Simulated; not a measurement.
The calculation used an electronic-structure code, DFT PBE, scalar-relativistic, plane waves, PAW. Settings: cutoff 420 eV, Γ-centred meshes spaced at most about 0.3 Å⁻¹, and about 0.25 Å⁻¹ or finer for metals (2π included), Gaussian smearing. No spin polarisation.

These are static total energies at zero pressure.

Two relaxed structures of As2Se:

A.

Space group P-3m1 (No. 164). a = 3.786 Å, b = 3.786 Å, c = 17.473 Å, α = 90.00°, β = 90.00°, γ = 120.00°
```tsv
atom	site	symmetry	x	y	z
As	2c	3m.	0.0000	0.0000	0.6422
As	2d	3m.	0.6667	0.3333	0.5669
As	2d	3m.	0.6667	0.3333	0.8989
Se	2d	3m.	0.3333	0.6667	0.8147
Se	1a	-3m.	0.0000	0.0000	0.0000
```

B.

Space group P-3m1 (No. 164). a = 3.895 Å, b = 3.895 Å, c = 4.853 Å, α = 90.00°, β = 90.00°, γ = 120.00°
```
atom  site  symmetry       x       y       z
  As    2d       3m.  0.3333  0.6667  0.3544
  Se    1a      -3m.  0.0000  0.0000  0.0000
```

Problem. Which form is favoured at zero pressure, and by what margin per atom?

Solution. A is lower, by 146 meV/atom. A has space group P-3m1 (No. 164), 24.1 Å³/atom and no gap on its mesh; B has the anti-cadmium iodide type, space group P-3m1 (No. 164), 21.3 Å³/atom and no gap. Counting Se atoms around As (those within 1.25 times the shortest such distance or 1.15 times the sum of covalent radii; the shortest distance is added where it is long for a bond; a slash parts the counts of unlike sites), A has As 3 from 3.7 Å/3 from 4.9 Å/6 and B has As 3 from 2.8 Å. A holds As–As nets (shortest 2.55 Å); in B the shortest As–As distance is 2.66 Å, near bonding range too. Both come from invented guesses.

Weakly bound directions are ill-defined at this level, which has no dispersion term (P-3m1 at 24.1 Å³/atom), and this can change margins and order among such cells. Cells relaxed within their symmetry can be saddle points.
